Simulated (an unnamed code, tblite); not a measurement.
# SrZn₃Te₄ with GFN2-xTB from a Python script

These are simulated results from tblite 0.8.0, not measurements. The cell was built from a prototype and was relaxed with r2SCAN in plane waves (unnamed code). It may be hypothetical. All runs are without spin polarisation.

It is cubic, Pm-3m (No. 221); conventional cell a = 6.076 Å, 28.04 Å³ an atom. Sr is surrounded by 6 Te at 3.04 Å; Te is surrounded by 6 Zn at 3.04 Å; Zn is surrounded by 6 Te at 3.04 Å; Te is surrounded by 2 Sr at 3.04 Å and 4 Zn at 3.04 Å.

tblite solves periodic systems at the zone centre alone, so the script builds a cluster of 2×2×2 conventional cells (64 atoms), which folds in a coarse mesh of k points.

run.py reads:

```python
import json
from ase import Atoms
from ase.build import make_supercell
from ase.units import Bohr, GPa, Hartree
from tblite.interface import Calculator

atoms = Atoms(['Sr', 'Te', 'Zn', 'Te', 'Zn', 'Te', 'Zn', 'Te'],
              cell=[[6.07593128, 0.0, 0.0], [0.0, 6.07593128, 0.0], [0.0, 0.0, 6.07593128]],
              scaled_positions=[[0.0, 0.0, 0.0], [0.5, 0.5, 0.5], [0.5, 0.5, 0.0], [0.0, 0.0, 0.5], [0.5, 0.0, 0.5], [0.0, 0.5, 0.0], [0.0, 0.5, 0.5], [0.5, 0.0, 0.0]],
              pbc=True)
cluster = make_supercell(atoms, [[2, 0, 0], [0, 2, 0], [0, 0, 2]])
calc = Calculator('GFN2-xTB', cluster.numbers, cluster.positions / Bohr, lattice=cluster.cell[:] / Bohr, periodic=cluster.pbc)
calc.set('temperature', 0.02 / Hartree)
calc.set('max-iter', 150)
res = calc.singlepoint()
levels = res.get('orbital-energies') * Hartree
nv = round(res.get('orbital-occupations').sum() / 2)
cells = len(cluster) // len(atoms)
out = {'energy_per_cell': res.get('energy') * Hartree / cells, 'homo': levels[nv - 1], 'lumo': levels[nv],
       'stress': (-res.get('virial') * Hartree / cluster.get_volume() / GPa).tolist(), 'charges': res.get('charges')[:len(atoms)].tolist(), 'electrons': 2 * nv / cells}
json.dump(out, open('results.json', 'w'))
for key, value in out.items():
    print(key, value)
```

Command: `python run.py`.

What it printed:

```
------------------------------------------------------------
  cycle        total energy    energy error   density error
------------------------------------------------------------
      1     -98.29623964391  -9.8593396E+01   4.4632704E-01
      2     -52.62876182791   4.5667478E+01   1.2264592E+00
      3     -85.90074460365  -3.3271983E+01   9.4246122E-01
      4     -82.40265839439   3.4980862E+00   5.8196585E-01
      5     -114.8645554087  -3.2461897E+01   2.0591301E-01
      6     -114.2059894529   6.5856596E-01   1.8906141E-01
      7     -117.8048345364  -3.5988451E+00   1.7155334E-01
      8     -119.0620391011  -1.2572046E+00   5.4026571E-02
      9     -119.0545360044   7.5030966E-03   8.6978146E-02
     10     -119.0576638146  -3.1278102E-03   5.9110604E-02
     11     -119.0892831588  -3.1619344E-02   3.9120404E-02
     12     -119.1144687094  -2.5185551E-02   2.9243877E-02
     13     -119.1374755574  -2.3006848E-02   2.0163652E-02
     14     -119.1488263887  -1.1350831E-02   1.5809529E-02
     15     -119.1508413466  -2.0149579E-03   1.4930954E-02
     16     -119.1525944361  -1.7530895E-03   1.4279285E-02
     17     -119.1554249790  -2.8305429E-03   1.3239130E-02
     18     -119.1592840684  -3.8590894E-03   1.1367726E-02
     19     -119.1640977501  -4.8136817E-03   8.3404720E-03
     20     -119.1654800292  -1.3822792E-03   7.0884893E-03
     21     -119.1661167127  -6.3668347E-04   6.3268993E-03
     22     -119.1664367173  -3.2000459E-04   5.8665915E-03
     23     -119.1667813312  -3.4461389E-04   5.2783901E-03
     24     -119.1666802457   1.0108548E-04   5.5675867E-03
     25     -119.1672104383  -5.3019263E-04   4.3146116E-03
     26     -119.1673372759  -1.2683757E-04   3.9307961E-03
     27     -119.1674304907  -9.3214776E-05   3.6027657E-03
     28     -119.1674485631  -1.8072437E-05   3.5309823E-03
     29     -119.1674444755   4.0875728E-06   3.5489072E-03
     30     -119.1674793599  -3.4884325E-05   3.4387175E-03
     31     -119.1676134531  -1.3409326E-04   2.9363999E-03
     32     -119.1677146078  -1.0115463E-04   2.4807459E-03
     33     -119.1677594784  -4.4870626E-05   2.2190448E-03
     34     -119.1678001058  -4.0627420E-05   1.9253860E-03
     35     -119.1678073246  -7.2187738E-06   1.8432418E-03
     36     -119.1678298431  -2.2518561E-05   1.6668954E-03
     37     -119.1678755705  -4.5727403E-05   1.1408116E-03
     38     -119.1678885531  -1.2982560E-05   6.6182290E-04
     39     -119.1679003850  -1.1831883E-05   3.4379084E-04
     40     -119.1679008528  -4.6778159E-07   2.8130451E-04
     41     -119.1679016265  -7.7371118E-07   2.2783095E-04
     42     -119.1679016866  -6.0088212E-08   2.0054683E-04
     43     -119.1679021145  -4.2797477E-07   1.7255179E-04
     44     -119.1679023055  -1.9091722E-07   1.5843225E-04
     45     -119.1679022956   9.8498845E-09   1.5940281E-04
     46     -119.1679024784  -1.8275882E-07   1.3464962E-04
     47     -119.1679014729   1.0054496E-06   1.9042771E-04
     48     -119.1679021453  -6.7238176E-07   1.5575749E-04
     49     -119.1679019741   1.7123710E-07   1.6623962E-04
     50     -119.1679024705  -4.9644127E-07   1.2569493E-04
     51     -119.1679026105  -1.3994985E-07   1.0922473E-04
     52     -119.1679025369   7.3541614E-08   1.1210049E-04
     53     -119.1679024978   3.9098381E-08   1.1292920E-04
     54     -119.1679027301  -2.3225802E-07   9.1418895E-05
     55     -119.1679027678  -3.7682426E-08   8.8844562E-05
     56     -119.1679027511   1.6707006E-08   9.1239512E-05
     57     -119.1679026786   7.2418743E-08   1.0153563E-04
     58     -119.1679028021  -1.2343034E-07   8.6138621E-05
     59     -119.1679028662  -6.4172454E-08   7.4702108E-05
     60     -119.1679028598   6.4468395E-09   7.6669081E-05
     61     -119.1679028827  -2.2861641E-08   7.0417889E-05
     62     -119.1679028893  -6.6696941E-09   7.0441474E-05
     63     -119.1679029000  -1.0686506E-08   6.7469415E-05
     64     -119.1679029145  -1.4474949E-08   6.5135431E-05
     65     -119.1679029276  -1.3133885E-08   6.3543888E-05
     66     -119.1679029509  -2.3297531E-08   5.9251022E-05
     67     -119.1679029710  -2.0081970E-08   5.0733913E-05
     68     -119.1679029887  -1.7742380E-08   4.1130425E-05
     69     -119.1679029943  -5.5168954E-09   3.5341519E-05
     70     -119.1679030125  -1.8207317E-08   2.8075440E-05
     71     -119.1679030400  -2.7515483E-08   1.3602134E-05
------------------------------------------------------------

energy_per_cell -405.3404764169037
homo -8.582656162055144
lumo -8.540544829380469
stress [[2.9350972297761357, -2.4257492374698595e-06, -2.4214274059383596e-06], [-2.4257492374772837e-06, 2.9350960707671128, -2.2464517679520198e-06], [-2.421427405981805e-06, -2.2464517679300346e-06, 2.935097246309282]]
charges [0.570608447557805, -0.13797079057672057, 0.0015573357642530983, -0.14580818216263006, 0.0015527359463558543, -0.14580331840342237, 0.0015543061080353082, -0.14580320020045043]
electrons 32.0
```

The cycle table is in hartree for the whole cluster, and the lines after it are in eV (the energy for one cell). The printed stress is in GPa and positive in compression, and the pressure is its mean diagonal.

GFN2-xTB gives a gap of 0.04 eV. On the same cell, plane-wave PBE (unnamed code, 4×4×4 k points and the special points) gives no gap (an overlap of 0.18 eV at the points read) and r2SCAN no gap (an overlap of 0.18 eV at the points read); on shared hosts these took about 16 and 32 core-seconds on the 8-atom cell. Spin-orbit coupling, left out in all these runs, can cut or reorder the gap by tenths of an eV, up to about 1 eV with Pb or Bi.

The same script was run on cells scaled at fixed shape and fractional coordinates:

```
volume (Å³/atom)  energy (meV/atom)  pressure (GPa, positive in compression)  gap (eV)
           24.67              151.8                                    11.97      0.00
           26.36               52.3                                     7.06      0.01
           28.04                0.0                                     2.94      0.04
           29.72              -13.5                                    -0.21      0.07
           31.40                1.1                                    -2.54      0.08
```

A Birch-Murnaghan fit puts the minimum at 29.63 Å³/atom, 5.7 % above the given cell, with a bulk modulus of 49.4 GPa at fixed shape.

xTB was fitted mostly to molecules, and a small cluster samples few k points, so gaps, pressures and kinks along a curve can be far from a solid's.

Spin-orbit coupling is left out, which matters wherever the heavy atoms make up the band edges.
